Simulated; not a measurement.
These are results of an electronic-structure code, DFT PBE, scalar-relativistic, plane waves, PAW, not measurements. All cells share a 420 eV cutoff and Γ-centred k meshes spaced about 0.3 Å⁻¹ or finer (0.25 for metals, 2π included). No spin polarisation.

This relaxed SnBiO2 cell comes from a structure search over trial cells.

```yaml
crystal:
  lattice:
    - [3.30253, 0.00000, 0.00000]
    - [1.65057, 2.86055, 0.00000]
    - [1.12670, 0.64473, 16.86317]
  atoms:
    - { symbol: Sn, position: [0.94274, 0.94819, 0.15922] }
    - { symbol: Sn, position: [0.06071, 0.04693, 0.84066] }
    - { symbol: Bi, position: [0.51507, 0.52708, 0.40968] }
    - { symbol: Bi, position: [0.47503, 0.48732, 0.59064] }
    - { symbol: O, position: [0.26212, 0.26795, 0.22002] }
    - { symbol: O, position: [0.62255, 0.62790, 0.10198] }
    - { symbol: O, position: [0.74110, 0.72729, 0.77988] }
    - { symbol: O, position: [0.38068, 0.36734, 0.89792] }
```

Problem. Is this structure dynamically stable?

Solution. As far as tested, yes. The phonons at Γ show no imaginary mode. (Phonon run: 10×10×2 k mesh, Gaussian smearing of 0.10 eV.) After random moves of the atoms it relaxes back. Other q points weren't tested. Sn on its first site is surrounded by 6 O at 2.14–2.17 Å; Sn on its second site has 6 O at 2.14–2.17 Å; around Bi on its first site lie 1 Bi at 3.05 Å, 6 Bi at 3.30 Å and 3 O at 3.63–3.78 Å; O on its first site is surrounded by 3 Sn at 2.16–2.17 Å, 3 O at 2.76 Å, 6 O at 3.30 Å and 3 Bi at 3.63–3.78 Å; 4 more sites not described.

No dispersion correction is applied, so the spacing and binding between layers, chains or molecules are poorly described. These runs have no spin–orbit coupling, which can matter for Bi. Phonons of metals hang on the k mesh and the smearing.

Wall times, where recorded: PBE phonon run, 7 min on 3 threads; PBE cell relaxation (8 atoms), 8.3 min on one thread. They ran on Intel Xeon 6975P-C (Granite Rapids). Launch command of the longer: `dft run input.yaml --threads 1 --pin off --max-ram 2560MiB --backend cpu --events-out ev --progress --plain --runs-dir out`. The times give a sense of scale, and aren't a controlled comparison. The hosts were shared with other jobs. The program was a development build.
